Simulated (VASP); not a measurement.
# KCl (Fm-3m) in VASP: single point with PBE

Aim: the single point of KCl with PBE.

Everything below comes from runs of VASP 6.6.1. Logs are shortened: lines on timing, memory, paths and dates and some standing lists are left out, and cuts for length are marked.

**What was measured.**

From a printed reference work, monograph, for a bulk crystal of KCl: band gap 8.68 eV.

How close the calculation comes is told below.

## Step 1: The cell of the first run

It takes space group Fm-3m (No. 225, cubic). Conventional cell: a = 6.381 Å, b = 6.381 Å, c = 6.381 Å, α = 90.00°, β = 90.00°, γ = 90.00°. K (site symmetry m-3m) has 6 Cl at 3.19 Å within 4.2 Å. Within 4.2 Å of Cl (site symmetry m-3m) lie 6 K at 3.19 Å.

## Step 2: Single point, PBE

File INCAR:

```
SYSTEM = KCl
PREC     = Accurate       ! precision mode
ENCUT    = 500            ! plane-wave cutoff, eV
EDIFF    = 1E-6           ! SCF threshold, eV
ISMEAR   = 0              ! smearing method
SIGMA    = 0.02           ! smearing width, eV
LREAL    = .False.        ! projectors in reciprocal space
LASPH    = .True.         ! aspherical terms in the spheres
NELM     = 120            ! most SCF steps
ALGO     = Normal         ! electronic algorithm
ISIF     = 2              ! what is computed and relaxed
LWAVE    = .False.        ! write WAVECAR
LCHARG   = .False.        ! write CHGCAR
GGA      = PE             ! functional
NBANDS   = 15             ! bands
GGA_COMPAT= .False.
```

File KPOINTS:

```
regular mesh
0
Gamma
  6 6 6
  0 0 0
```

File POSCAR:

```
KCl
1.0
    0.0000000000      3.1906809445      3.1906809445
    3.1906809445      0.0000000000      3.1906809445
    3.1906809445      3.1906809445      0.0000000000
K Cl
1 1
Direct
    0.0000000000      0.0000000000      0.0000000000
    0.5000000000      0.5000000000      0.5000000000
```

Potentials or basis: VASP PAW PBE potentials, release 64 (K_sv, Cl).

Started as:

```console
$ cat potpaw_PBE.64/K_sv/POTCAR potpaw_PBE.64/Cl/POTCAR > POTCAR
$ mpirun -np 1 vasp_std > vasp.out
```

OUTCAR:

```text
SYSTEM = KCl
   PREC = Accurate
   ENCUT = 500
   EDIFF = 1E-6
   ISMEAR = 0
   LREAL = .False.
   LASPH = .True.
   NELM = 120
   ISIF = 2
   GGA = PE

 ion  position               nearest neighbor table
   1  0.000  0.000  0.000-   2 3.19   2 3.19   2 3.19   2 3.19   2 3.19   2 3.19
   2  0.500  0.500  0.500-   1 3.19   1 3.19   1 3.19   1 3.19   1 3.19   1 3.19

  LATTYP: Found a face centered cubic cell.
 ALAT       =     6.3813618890

  Lattice vectors:

 A1 = (   0.0000000000,   3.1906809445,   3.1906809445)
 A2 = (   3.1906809445,   0.0000000000,   3.1906809445)
 A3 = (   3.1906809445,   3.1906809445,   0.0000000000)

Analysis of symmetry for initial positions (statically):
=====================================================================
 Subroutine PRICEL returns:
 Original cell was already a primitive cell.

 Routine SETGRP: Setting up the symmetry group for a
 face centered cubic supercell.

 Subroutine GETGRP returns: Found 48 space group operations
 (whereof 48 operations were pure point group operations)
 out of a pool of 48 trial point group operations.

The static configuration has the point symmetry O_h .

Analysis of symmetry for dynamics (positions and initial velocities):
=====================================================================
 Subroutine PRICEL returns:
 Original cell was already a primitive cell.

 Routine SETGRP: Setting up the symmetry group for a
 face centered cubic supercell.

 Subroutine GETGRP returns: Found 48 space group operations
 (whereof 48 operations were pure point group operations)
 out of a pool of 48 trial point group operations.

The dynamic configuration has the point symmetry O_h .

 Subroutine INISYM returns: Found 48 space group operations
 (whereof 48 operations are pure point group operations),
 and found     1 'primitive' translations

----------------------------------------------------------------------------------------

                                     Primitive cell

  volume of cell :      64.9651

  direct lattice vectors                    reciprocal lattice vectors
     0.000000000  3.190680944  3.190680944    -0.156706361  0.156706361  0.156706361
     3.190680944  0.000000000  3.190680944     0.156706361 -0.156706361  0.156706361
     3.190680944  3.190680944  0.000000000     0.156706361  0.156706361 -0.156706361

  length of vectors
     4.512304265  4.512304265  4.512304265     0.271423379  0.271423379  0.271423379

  position of ions in fractional coordinates (direct lattice)
     0.000000000  0.000000000  0.000000000
     0.500000000  0.500000000  0.500000000

  ion indices of the primitive-cell ions
   primitive index   ion index
                 1           1
                 2           2
[... 77 lines left out ...]
   EFERMI =   0.00;   METHOD = LEGACY
   ISMEAR =     0;   SIGMA  =   0.02  broadening in eV -4-tet -1-fermi 0-gaus
   EFERMI_NEDOS =   21; number of points for ismear=-14 and -15
   IALGO  =     38    algorithm
   IMIX   =      4    mixing-type and parameters
     AMIX     =   0.40;   BMIX     =  1.00
     AMIX_MAG =   1.60;   BMIX_MAG =  1.00
  volume/ion in A,a.u.               =      32.48       219.20
  Fermi-wavevector in a.u.,A,eV,Ry     =   1.026175  1.939190 14.327414  1.053035
  Thomas-Fermi vector in A             =   2.160054
   LORBIT       =      0    0 simple, 1 ext, 2 COOP (PROOUT), +10 PAW based schemes
   GGA     = PE    functional components
   LHFCALC =     F    Hartree Fock is set to
   AEXX    =    0.0000 exact exchange contribution
   IVDW    =     0    specifies the selected vdW correction
   LEPSILON=     F    determine dielectric tensor
   LRPA    =     F    only Hartree local field effects (RPA)
 non-spin polarized calculation
 Gauss-broadening in eV      SIGMA  =   0.02
  energy-cutoff  :      500.00
  volume of cell :       64.97
 maximum number of plane-waves:      1676
 NGX is ok and might be reduce to    36

 number of electron      15.9999998 magnetization

 Free energy of the ion-electron system (eV)
  ---------------------------------------------------
  ext. energy  EPLUGINS =         0.00000000
  ---------------------------------------------------
  free energy    TOTEN  =        -6.81078755 eV

  energy without entropy =       -6.81078755  energy(sigma->0) =       -6.81078755

 E-fermi :  -1.8134     XC(G=0):  -7.3698

 val. band max:       -2.0031226608   @ k =   0.0000   0.0000   0.0000
 cond. band min:       3.0420609984   @ k =   0.0000   0.0000   0.0000
 fundamental gap:      5.0451836592
 Fermi energy:        -1.8134095097

 k-point     1 :       0.0000    0.0000    0.0000
  band No.  band energies     occupation
      1     -29.3057      2.00000
      2     -14.0758      2.00000
      3     -12.7653      2.00000
      4     -12.7653      2.00000
      5     -12.7653      2.00000
      6      -2.0031      2.00000
      7      -2.0031      2.00000
      8      -2.0031      2.00000
      9       3.0421      0.00000
     10       6.3505      0.00000
     11       6.3505      0.00000
     12       6.3505      0.00000
     13       7.2043      0.00000
     14       7.2043      0.00000
[... 257 lines left out ...]
      2     -14.0531      2.00000
      3     -12.8669      2.00000
      4     -12.8306      2.00000
      5     -12.7148      2.00000
      6      -2.5489      2.00000
      7      -2.3949      2.00000
      8      -2.3446      2.00000
      9       5.2379      0.00000
     10       6.7940      0.00000
     11       6.8729      0.00000
     12       7.9893      0.00000
     13       8.8024      0.00000
     14       9.5354      0.00000
     15      10.0562      0.00000

------------------------ aborting loop because EDIFF is reached ----------------------------------------

  FORCE on cell =-STRESS in cart. coord.  units (eV):
  Direction    XX          YY          ZZ          XY          YZ          ZX
  --------------------------------------------------------------------------------------
  -------------------------------------------------------------------------------------
  Total        0.0043932      0.0043932      0.0043932     -0.0000000      0.0000000      0.0000000
  in kB        0.1083463      0.1083463      0.1083463     -0.0000000      0.0000000      0.0000000
  external PRESSURE =       0.1083463 kB  Pullay stress =       0.0000000 kB

 VOLUME and BASIS-vectors are now :
 -----------------------------------------------------------------------------
  energy-cutoff  :      500.00
  volume of cell :       64.97
      direct lattice vectors                 reciprocal lattice vectors
     0.000000000  3.190680944  3.190680944    -0.156706361  0.156706361  0.156706361
     3.190680944  0.000000000  3.190680944     0.156706361 -0.156706361  0.156706361
     3.190680944  3.190680944  0.000000000     0.156706361  0.156706361 -0.156706361

 POSITION                                       TOTAL-FORCE (eV/Angst)
 -----------------------------------------------------------------------------------
      0.00000      0.00000      0.00000        -0.000000     -0.000000     -0.000000
      3.19068      3.19068      3.19068         0.000000      0.000000      0.000000
 -----------------------------------------------------------------------------------
    total drift:                                0.000000      0.000000      0.000000

  FREE ENERGIE OF THE ION-ELECTRON SYSTEM (eV)
  ---------------------------------------------------
  free  energy   TOTEN  =        -6.8107875519 eV

  energy  without entropy=       -6.8107875519  energy(sigma->0) =       -6.81078755
```

stdout:

```text
POSCAR found type information on POSCAR K Cl
 POSCAR found :  2 types and       2 ions
 scaLAPACK will be used
 LDA part: xc-table for (Slater+PW92), standard interpolation
 POSCAR, INCAR and KPOINTS ok, starting setup
 FFT: planning ... GRIDC
 FFT: planning ... GRID_SOFT
 FFT: planning ... GRID
 WAVECAR not read
 entering main loop
```

Run time: 31 s. Hardware: 1 thread of Intel Xeon 8481C, shared host; peak memory 0.2 GiB.

What came out:

```
Free energy            : -6.8108 eV
Pressure               : 0.0 GPa
Band gap on the k mesh : 5.05 eV
```

## Step 3: How close it comes

Step 2. Against the measured gap of KCl, 8.68 eV (a printed reference work, monograph), the calculated 5.05 eV is off by -3.63 eV. The value is that of PBE, without temperature or zero-point motion. Semilocal functionals fall short of measured gaps as a rule.
